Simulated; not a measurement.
## Eigenvalues along a path: ZnS (zincblende type)

```xyz
2
Lattice="0.0000 2.2076 2.2076 2.2076 0.0000 2.2076 2.2076 2.2076 0.0000" Properties=species:S:1:pos:R:3 pbc="T T T"
Zn    0.0000    0.0000    0.0000
S     1.1038    1.1038    1.1038
```

The cell comes from a relaxation on PAW files under the same functional, begun from a prototype that needn't be the stable phase.

Level of theory: DFT with r²SCAN, scalar-relativistic, in the program; a Γ-centred 12×12×12 k mesh, Fermi–Dirac smearing of 0.05 eV, no spin polarisation. LAPW: all electrons, basis error target 1 meV/atom.

This run: volume at 0.55 of the series' base cell.

The structure type is held throughout; the real material can change phase at far lower pressure.

Path points, in fractions of the reciprocal vectors: Γ (0.000, 0.000, 0.000), X (-0.500, -0.500, 0.000), U (-0.375, -0.375, 0.250), K (-0.375, 0.000, 0.375), L (0.000, 0.000, 0.500), W (-0.500, -0.250, 0.250). The distance column jumps between branches of the path. Levels in eV from the valence-band top; bands 9 to 19, counted from the lowest band of the run. The gap is 1.71 eV, the pressure 172.8 GPa.

```
# k(1/Å) point b9 b10 b11 b12 b13 b14 b15 b16 b17 b18 b19
0.000 Γ -20.31 -11.44 -11.44 -11.44 -9.94 -9.94 0.00 0.00 0.00 5.29 5.29
0.178 - -20.22 -11.47 -11.42 -11.42 -9.96 -9.93 -0.38 -0.38 -0.35 5.02 5.73
0.356 - -19.94 -11.56 -11.34 -11.34 -10.02 -9.89 -1.26 -1.26 -1.19 4.41 6.75
0.534 - -19.48 -11.69 -11.21 -11.21 -10.11 -9.84 -2.30 -2.30 -2.30 3.65 6.31
0.712 - -18.89 -11.85 -11.03 -11.03 -10.18 -9.78 -3.58 -3.32 -3.32 2.93 5.15
0.889 - -18.22 -12.02 -10.82 -10.82 -10.18 -9.71 -4.97 -4.23 -4.23 2.36 4.13
1.067 - -17.56 -12.17 -10.61 -10.61 -10.07 -9.66 -6.35 -4.96 -4.96 1.98 3.42
1.245 - -17.05 -12.29 -10.44 -10.44 -9.78 -9.62 -7.54 -5.45 -5.45 1.77 2.99
1.423 X -16.85 -12.33 -10.37 -10.37 -9.61 -9.53 -8.12 -5.63 -5.63 1.71 2.85
1.486 - -16.85 -12.32 -10.38 -10.38 -9.61 -9.52 -8.13 -5.69 -5.61 1.76 2.90
1.549 - -16.85 -12.30 -10.39 -10.38 -9.62 -9.47 -8.16 -5.86 -5.56 1.89 3.09
1.612 - -16.85 -12.25 -10.41 -10.39 -9.64 -9.39 -8.23 -6.11 -5.47 2.04 3.42
1.675 - -16.86 -12.18 -10.43 -10.40 -9.67 -9.29 -8.33 -6.39 -5.35 2.19 3.89
1.738 - -16.86 -12.10 -10.46 -10.39 -9.70 -9.18 -8.48 -6.66 -5.20 2.32 4.49
1.800 - -16.88 -12.01 -10.50 -10.38 -9.73 -9.06 -8.67 -6.89 -5.02 2.45 5.17
1.863 - -16.90 -11.92 -10.54 -10.35 -9.77 -9.05 -8.79 -7.05 -4.82 2.60 5.91
1.926 U -16.93 -11.82 -10.58 -10.32 -9.80 -9.30 -8.67 -7.15 -4.59 2.75 6.66
2.798 K -16.93 -11.82 -10.58 -10.32 -9.80 -9.30 -8.67 -7.15 -4.59 2.75 6.66
2.986 - -17.14 -11.55 -10.72 -10.44 -9.91 -9.91 -8.10 -7.12 -3.82 3.31 8.68
3.175 - -17.54 -11.37 -11.08 -10.87 -9.99 -9.79 -7.37 -6.60 -2.95 4.05 8.43
3.364 - -18.12 -11.50 -11.24 -11.01 -10.04 -9.75 -6.38 -5.66 -2.08 4.93 7.62
3.552 - -18.78 -11.62 -11.22 -11.14 -10.06 -9.81 -5.13 -4.42 -1.28 5.81 6.95
3.741 - -19.40 -11.61 -11.26 -11.26 -10.03 -9.88 -3.69 -3.00 -0.67 6.16 6.32
3.930 - -19.89 -11.54 -11.36 -11.34 -9.99 -9.92 -2.15 -1.57 -0.27 5.70 5.78
4.118 - -20.21 -11.47 -11.42 -11.41 -9.96 -9.94 -0.71 -0.44 -0.06 5.37 5.42
4.307 Γ -20.31 -11.44 -11.44 -11.44 -9.94 -9.94 0.00 0.00 0.00 5.29 5.29
4.461 - -20.24 -11.46 -11.43 -11.43 -9.94 -9.94 -0.58 -0.12 -0.12 5.32 5.46
4.615 - -20.03 -11.50 -11.38 -11.38 -9.95 -9.95 -1.92 -0.45 -0.45 5.22 5.87
4.769 - -19.69 -11.57 -11.32 -11.32 -9.95 -9.95 -3.51 -0.87 -0.87 5.05 6.29
4.923 - -19.25 -11.62 -11.25 -11.25 -9.94 -9.94 -5.12 -1.30 -1.30 4.86 6.46
5.077 - -18.76 -11.65 -11.20 -11.20 -9.91 -9.91 -6.62 -1.69 -1.69 4.67 6.35
5.231 - -18.27 -11.64 -11.16 -11.16 -9.86 -9.86 -7.90 -2.01 -2.01 4.52 6.14
5.385 - -17.90 -11.57 -11.14 -11.14 -9.82 -9.82 -8.82 -2.21 -2.21 4.42 5.97
5.539 L -17.76 -11.52 -11.14 -11.14 -9.80 -9.80 -9.17 -2.28 -2.28 4.38 5.91
5.665 - -17.73 -11.49 -11.15 -11.12 -9.81 -9.79 -9.17 -2.56 -2.38 4.57 5.78
5.791 - -17.64 -11.43 -11.16 -11.05 -9.82 -9.74 -9.15 -3.27 -2.69 4.80 5.63
5.917 - -17.50 -11.40 -11.15 -10.90 -9.85 -9.67 -9.10 -4.17 -3.18 4.78 5.75
6.043 - -17.34 -11.42 -11.09 -10.68 -9.92 -9.58 -8.98 -5.10 -3.82 4.76 6.06
6.168 - -17.16 -11.47 -10.99 -10.43 -10.02 -9.46 -8.78 -5.98 -4.53 4.85 6.47
6.294 - -17.00 -11.53 -10.87 -10.27 -10.11 -9.24 -8.52 -6.74 -5.24 5.05 6.96
6.420 - -16.89 -11.57 -10.72 -10.37 -10.07 -8.92 -8.32 -7.28 -5.83 5.25 7.50
6.546 W -16.85 -11.59 -10.58 -10.51 -10.04 -8.66 -8.36 -7.45 -6.08 5.35 7.79
6.635 - -16.85 -11.63 -10.57 -10.49 -10.02 -8.64 -8.46 -7.33 -6.07 5.09 7.03
6.724 - -16.85 -11.75 -10.56 -10.45 -9.95 -8.66 -8.59 -7.07 -6.04 4.51 6.09
6.813 - -16.85 -11.90 -10.53 -10.42 -9.85 -8.88 -8.51 -6.75 -5.98 3.82 5.21
6.901 - -16.85 -12.04 -10.50 -10.40 -9.76 -9.09 -8.41 -6.42 -5.90 3.16 4.43
6.990 - -16.85 -12.16 -10.46 -10.38 -9.69 -9.27 -8.30 -6.12 -5.81 2.57 3.78
7.079 - -16.85 -12.26 -10.42 -10.38 -9.64 -9.41 -8.20 -5.86 -5.72 2.11 3.27
7.168 - -16.85 -12.32 -10.38 -10.37 -9.62 -9.50 -8.14 -5.69 -5.65 1.82 2.96
7.257 X -16.85 -12.33 -10.37 -10.37 -9.61 -9.53 -8.12 -5.63 -5.63 1.71 2.85
```

Time and hardware: the run behind this (2 atoms in its input) took 46 s of wall time on one thread of Arm Neoverse V1, with a peak memory of 0.44 GiB. Command: `dft run input.yaml --threads 1 --pin off --max-ram 2048MiB --backend cpu --events-out ev --progress --plain --runs-dir out`. The host was shared, and the program was a development build.
